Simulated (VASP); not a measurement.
# CsH (Cmcm) in VASP: reference runs

How does CsH come out in PBE? The cell is run as given.

Program: VASP 6.6.1. These are calculated values, not measurements. Logs are shortened: lines on timing, memory, paths and dates and some standing lists are left out, and cuts for length are marked.

## (1) The structure

Symmetry: Cmcm, No. 63, orthorhombic system. Conventional cell: a = 4.108 Å, b = 12.294 Å, c = 4.940 Å, α = 90.00°, β = 90.00°, γ = 90.00°. Cs (site symmetry m2m) is surrounded by 5 H at 3.15 to 3.21 Å. H (site symmetry m2m) has 5 Cs at 3.15 to 3.21 Å as nearest neighbours.

The cell was built by a generator and needn't be a form met in nature.

## (2) Single point, PBE

The input, INCAR:

```
SYSTEM = CsH
PREC = Accurate ; ENCUT = 520
EDIFF = 1E-7 ; ISMEAR = -1
SIGMA = 0.05 ; LREAL = .False.
LASPH = .True. ; NELM = 100
ALGO = Normal ; ISIF = 2
LWAVE = .False. ; LCHARG = .True.
GGA = PE ; LELF = .True.
LVHAR = .True. ; NBANDS = 18
```

The input, KPOINTS:

```
regular mesh
0
Gamma
  7 7 6
  0 0 0
```

The input, POSCAR:

```
CsH
1.0
    2.0542400000     -6.1471000000      0.0000000000
    2.0542400000      6.1471000000      0.0000000000
    0.0000000000      0.0000000000      4.9399300000
Cs H
2 2
Direct
    0.1229300000      0.8770700000      0.2500000000
    0.8770700000      0.1229300000      0.7500000000
    0.3789000000      0.6211000000      0.2500000000
    0.6211000000      0.3789000000      0.7500000000
```

Potentials or basis: VASP PAW PBE potentials, release 64 (Cs_sv, H).

Command:

```
cat potpaw_PBE.64/Cs_sv/POTCAR potpaw_PBE.64/H/POTCAR > POTCAR
mpirun -np 1 vasp_std > vasp.out
```

OUTCAR:

```text
SYSTEM = CsH
   PREC = Accurate
   ENCUT = 520
   EDIFF = 1E-7
   ISMEAR = -1
   LREAL = .False.
   LASPH = .True.
   NELM = 100
   ISIF = 2
   GGA = PE

 ion  position               nearest neighbor table
   1  0.123  0.877  0.250-
   2  0.877  0.123  0.750-
   3  0.379  0.621  0.250-
   4  0.621  0.379  0.750-

  LATTYP: Found a base centered orthorhombic cell.
 ALAT       =     4.1084800000
 B/A-ratio  =     2.9923962147
 C/A-ratio  =     1.2023741140

  Lattice vectors:

 A1 = (   2.0542400000,  -6.1471000000,   0.0000000000)
 A2 = (   2.0542400000,   6.1471000000,   0.0000000000)
 A3 = (   0.0000000000,   0.0000000000,   4.9399300000)

Analysis of symmetry for initial positions (statically):
=====================================================================
 Subroutine PRICEL returns:
 Original cell was already a primitive cell.

 Routine SETGRP: Setting up the symmetry group for a
 base centered orthorhombic supercell.

 Subroutine GETGRP returns: Found  8 space group operations
 (whereof  4 operations were pure point group operations)
 out of a pool of  8 trial point group operations.

The static configuration has the point symmetry C_2h.
 The point group associated with its full space group is D_2h.

Analysis of symmetry for dynamics (positions and initial velocities):
=====================================================================
 Subroutine PRICEL returns:
 Original cell was already a primitive cell.

 Routine SETGRP: Setting up the symmetry group for a
 base centered orthorhombic supercell.

 Subroutine GETGRP returns: Found  8 space group operations
 (whereof  4 operations were pure point group operations)
 out of a pool of  8 trial point group operations.

The dynamic configuration has the point symmetry C_2h.
 The point group associated with its full space group is D_2h.

 Subroutine INISYM returns: Found  8 space group operations
 (whereof  4 operations are pure point group operations),
 and found     1 'primitive' translations

----------------------------------------------------------------------------------------

                                     Primitive cell

  volume of cell :     124.7591

  direct lattice vectors                    reciprocal lattice vectors
     2.054240000 -6.147100000  0.000000000     0.243399019 -0.081339168  0.000000000
     2.054240000  6.147100000  0.000000000     0.243399019  0.081339168  0.000000000
     0.000000000  0.000000000  4.939930000     0.000000000  0.000000000  0.202432018

[... 88 lines left out ...]
   LREAL  =      F    real-space projection
   EDIFFG = 0.1E-05   stopping-criterion for IOM
   NSW    =      0    number of steps for IOM
   IBRION =     -1    ionic relax: 0-MD 1-quasi-New 2-CG
   NFREE  =      0    steps in history (QN), initial steepest desc. (CG)
   ISIF   =      2    stress and relaxation
   ISYM   =      2    0-nonsym 1-usesym 2-fastsym
   POTIM  = 0.5000    time-step for ionic-motion
   TEBEG  =    0.0;   TEEND  =   0.0 temperature during run
   PSTRESS=    0.0 pullay stress
   NELECT =      20.0000    total number of electrons
   NUPDOWN=      -1.0000    fix difference up-down
   EMIN   =  10.00;   EMAX   =-10.00  energy-range for DOS
   EFERMI =   0.00;   METHOD = LEGACY
   ISMEAR =    -1;   SIGMA  =   0.05  broadening in eV -4-tet -1-fermi 0-gaus
   EFERMI_NEDOS =   21; number of points for ismear=-14 and -15
   IALGO  =     38    algorithm
   IMIX   =      4    mixing-type and parameters
     AMIX     =   0.40;   BMIX     =  1.00
     AMIX_MAG =   1.60;   BMIX_MAG =  1.00
  volume/ion in A,a.u.               =      31.19       210.48
  Fermi-wavevector in a.u.,A,eV,Ry     =   0.889326  1.680582 10.760846  0.790900
  Thomas-Fermi vector in A             =   2.010871
   LORBIT       =      0    0 simple, 1 ext, 2 COOP (PROOUT), +10 PAW based schemes
   GGA     = PE    functional components
   LHFCALC =     F    Hartree Fock is set to
   AEXX    =    0.0000 exact exchange contribution
   IVDW    =     0    specifies the selected vdW correction
   LEPSILON=     F    determine dielectric tensor
   LRPA    =     F    only Hartree local field effects (RPA)
 non-spin polarized calculation
  energy-cutoff  :      520.00
  volume of cell :      124.76
 maximum number of plane-waves:      3387
   NGX = 25   NGY = 25   NGZ = 19

 number of electron      19.9999997 magnetization

 Free energy of the ion-electron system (eV)
  ---------------------------------------------------
  ext. energy  EPLUGINS =         0.00000000
  ---------------------------------------------------
  free energy    TOTEN  =        -8.93449496 eV

  energy without entropy =       -8.93449496  energy(sigma->0) =       -8.93449496

 E-fermi :   1.2389     XC(G=0):  -7.4229

 val. band max:        0.1224720508   @ k =   0.2857   0.2857   0.0000
 cond. band min:       2.6904078365   @ k =  -0.4286   0.4286   0.5000
 fundamental gap:      2.5679357857
 Fermi energy:         1.2388544477

 k-point     1 :       0.0000    0.0000    0.0000
  band No.  band energies     occupation
      1     -21.4075      2.00000
      2     -21.2321      2.00000
      3      -8.7078      2.00000
      4      -8.3270      2.00000
      5      -7.7548      2.00000
      6      -7.7496      2.00000
[... 481 lines left out ...]
      5      -8.1972      2.00000
      6      -8.1773      2.00000
[... 10 lines left out ...]
     17       6.5052      0.00000
     18       6.6063      0.00000

 [... further k-points ...]

------------------------ aborting loop because EDIFF is reached ----------------------------------------

  FORCE on cell =-STRESS in cart. coord.  units (eV):
  Direction    XX          YY          ZZ          XY          YZ          ZX
  --------------------------------------------------------------------------------------
  -------------------------------------------------------------------------------------
  Total        0.0071163     -0.0156283      0.0079533      0.0000000      0.0000000      0.0000000
  in kB        0.0913888     -0.2007017      0.1021381      0.0000000      0.0000000      0.0000000
  external PRESSURE =      -0.0023916 kB  Pullay stress =       0.0000000 kB

 VOLUME and BASIS-vectors are now :
 -----------------------------------------------------------------------------
  energy-cutoff  :      520.00
  volume of cell :      124.76
      direct lattice vectors                 reciprocal lattice vectors
     2.054240000 -6.147100000  0.000000000     0.243399019 -0.081339168  0.000000000
     2.054240000  6.147100000  0.000000000     0.243399019  0.081339168  0.000000000
     0.000000000  0.000000000  4.939930000     0.000000000  0.000000000  0.202432018

 POSITION                                       TOTAL-FORCE (eV/Angst)
 -----------------------------------------------------------------------------------
      2.05424      4.63577      1.23498         0.000000     -0.007728      0.000000
      2.05424     -4.63577      3.70495         0.000000      0.007728     -0.000000
      2.05424      1.48883      1.23498         0.000000     -0.000101      0.000000
      2.05424     -1.48883      3.70495         0.000000      0.000101      0.000000
 -----------------------------------------------------------------------------------
    total drift:                               -0.000000      0.000000     -0.000000

  FREE ENERGIE OF THE ION-ELECTRON SYSTEM (eV)
  ---------------------------------------------------
  free  energy   TOTEN  =        -8.9344949567 eV

  energy  without entropy=       -8.9344949567  energy(sigma->0) =       -8.93449496
```

OSZICAR:

```text
N       E                     dE             d eps       ncg     rms          rms(c)
DAV:   1     0.118868570364E+03    0.11887E+03   -0.77616E+03  2304   0.890E+02
DAV:   2     0.614649899681E+00   -0.11825E+03   -0.11413E+03  2912   0.161E+02
DAV:   3    -0.104351192528E+02   -0.11050E+02   -0.11025E+02  2842   0.559E+01
DAV:   4    -0.105515394507E+02   -0.11642E+00   -0.11639E+00  3082   0.669E+00
DAV:   5    -0.105522108217E+02   -0.67137E-03   -0.67131E-03  2936   0.493E-01    0.518E+00
DAV:   6    -0.917847015419E+01    0.13737E+01   -0.16138E+00  2594   0.379E+00    0.216E+00
DAV:   7    -0.890065747193E+01    0.27781E+00   -0.18476E+00  2594   0.366E+00    0.965E-01
DAV:   8    -0.896059176116E+01   -0.59934E-01   -0.23372E-01  2490   0.152E+00    0.719E-01
DAV:   9    -0.893359244367E+01    0.26999E-01   -0.77142E-02  2788   0.799E-01    0.948E-02
DAV:  10    -0.893432131218E+01   -0.72887E-03   -0.75782E-03  2716   0.252E-01    0.389E-02
DAV:  11    -0.893454857461E+01   -0.22726E-03   -0.30982E-04  2692   0.861E-02    0.398E-02
DAV:  12    -0.893449186012E+01    0.56714E-04   -0.30838E-04  2662   0.482E-02    0.466E-03
DAV:  13    -0.893449491647E+01   -0.30563E-05   -0.22754E-05  2860   0.180E-02    0.104E-03
DAV:  14    -0.893449495672E+01   -0.40255E-07   -0.45875E-07  2716   0.320E-03
   1 F= -.89344950E+01 E0= -.89344950E+01  d E =-.152755E-10
```

stdout:

```text
POSCAR found type information on POSCAR CsH
 POSCAR found :  2 types and       4 ions
 scaLAPACK will be used
 LDA part: xc-table for (Slater+PW92), standard interpolation
 POSCAR, INCAR and KPOINTS ok, starting setup
 FFT: planning ... GRIDC
 FFT: planning ... GRID_SOFT
 FFT: planning ... GRID
 WAVECAR not read
 entering main loop
```

Run time: 2.4 min. Hardware: 1 thread of Intel Xeon Platinum 8488C (Sapphire Rapids), shared host; peak memory 0.34 GiB.

Results:

| Property | Result |
| --- | --- |
| Free energy | -8.9345 eV |
| Pressure | 0.0 GPa |
| Largest force | 0.008 eV/Å |
| Band gap on the k mesh | 2.57 eV, indirect (least direct gap 2.61 eV) |

Forces in eV/Å, atoms in the order of the input:
```
Cs   0.000 -0.008  0.000
Cs   0.000  0.008  0.000
H    0.000  0.000  0.000
H    0.000  0.000  0.000
```

Caveat: spin-orbit coupling is left out, which moves the levels of the heavy elements; an odd mesh through Γ misses points on the zone boundary, where band edges often lie.
